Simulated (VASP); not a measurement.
# PbHfO3 in VASP: one cell, several levels of theory

PbHfO3 built on the cubic perovskite prototype is computed at one geometry. Runs: PBE, r2SCAN. The results are then set beside those of the unnamed code for the same cell. This is a trial cell built on a prototype, not taken from a measured structure, and it needn't be the compound's ground state.

The runs shown are made with VASP 6.6.1. PAW datasets, plane waves. Simulation only: spin-unpolarised, and no claim that this is the phase found in nature.

**1. The system as given**

The cell comes from an earlier relaxation with r2SCAN in another program.

The symmetry is Pm-3m (No. 221, cubic); a = 4.132 Å in the conventional setting, 14.11 Å³ an atom. Around Pb lie 12 O at 2.92 Å; around Hf lie 6 O at 2.07 Å; around O lie 2 Hf at 2.07 Å and 4 Pb at 2.92 Å.

The structure in full:

Space group Pm-3m (No. 221). a = 4.132 Å, b = 4.132 Å, c = 4.132 Å, α = 90.00°, β = 90.00°, γ = 90.00°
| atom | site | symmetry | x | y | z |
| --- | --- | --- | --- | --- | --- |
| Pb | 1a | m-3m | 0.0000 | 0.0000 | 0.0000 |
| Hf | 1b | m-3m | 0.5000 | 0.5000 | 0.5000 |
| O | 3c | 4/mm.m | 0.5000 | 0.5000 | 0.0000 |

**2. PBE**

File INCAR:

```
ENCUT = 520.000000
SIGMA = 0.020000
EDIFF = 1.00e-07
GGA = PE
PREC = Accurate
IBRION = -1
ISIF = 2
ISMEAR = -1
NBANDS = 29
NELM = 120
NSW = 0
LASPH = .TRUE.
LCHARG = .TRUE.
LELF = .TRUE.
LWAVE = .FALSE.
LREAL = .FALSE.
```

File KPOINTS:

```
KPOINTS created by Atomic Simulation Environment
0
Gamma
6 6 6
0 0 0
```

File KPOINTS_OPT:

```
special points
5
Reciprocal
0.0000000000 0.0000000000 0.0000000000 1
0.0000000000 0.5000000000 0.0000000000 1
0.5000000000 0.5000000000 0.0000000000 1
0.5000000000 0.5000000000 0.5000000000 1
0.0000000000 0.0000000000 0.5000000000 1
```

File POSCAR:

```
Pb Hf O
 1.0000000000000000
     4.1319958750674326    0.0000000000000000    0.0000000000000000
     0.0000000000000000    4.1319958750674326    0.0000000000000000
     0.0000000000000000    0.0000000000000000    4.1319958750674326
 Pb  Hf  O
   1   1   3
Cartesian
  0.0000000000000000 -0.0000000000000000  0.0000000000000000
  2.0659979375337159  2.0659979375337159  2.0659979375337159
  2.0659979375337159  2.0659979375337159  0.0000000000000000
  2.0659979375337159  0.0000000000000000  2.0659979375337159
  0.0000000000000000  2.0659979375337159  2.0659979375337159
```

Potentials: the recommended PBE PAW datasets, 42 valence electrons in the neutral cell.

Run with:

```console
$ mpirun -np 1 vasp_std
```

**3. r2SCAN**

File INCAR:

```
ENCUT = 520.000000
SIGMA = 0.010000
EDIFF = 1.00e-07
ALGO = Normal
METAGGA = R2SCAN
PREC = Accurate
IBRION = -1
ISIF = 2
ISMEAR = 0
NBANDS = 29
NELM = 120
NSW = 0
LASPH = .TRUE.
LCHARG = .FALSE.
LWAVE = .FALSE.
LREAL = .FALSE.
```

KPOINTS is that of step 2.

KPOINTS_OPT is that of step 2.

POSCAR is that of step 2.

Q: Predict the outcome of this session. Wanted: for each run, gap; pressure; the unnamed code: gap; the unnamed code: pressure.

**Answer**, as computed:

| level | gap (eV) | pressure (GPa) | unnamed code: gap (eV) | unnamed code: pressure (GPa) |
| --- | --- | --- | --- | --- |
| PBE | 2.46 | 2.55 | 2.47 | 4.20 |
| r2SCAN | 2.93 | -1.76 | 2.91 | 0.01 |

**Reading.** The gap spans 2.46 eV (PBE) to 2.93 eV (r2SCAN). Spin-orbit coupling is left out, though the cell holds Pb (Z = 82); in an element this heavy it can shift bands and gaps by tenths of an eV. The pressure is highest with PBE (2.5 GPa) and lowest with r2SCAN (-1.8 GPa), which orders the cells that they would relax to. The two programs agree on the gap within 0.03 eV, far less than the spread between functionals. Datasets and cutoffs are each program's own. VASP's cell holds 42 valence electrons and the unnamed code's 58.

Wall times with 5 atoms in the input: PBE single point, 33 s; r2SCAN single point, 84 s. They ran on one MPI rank of Intel Xeon Platinum 8488C. Each time covers all that its run computed. The hosts were shared with other jobs.
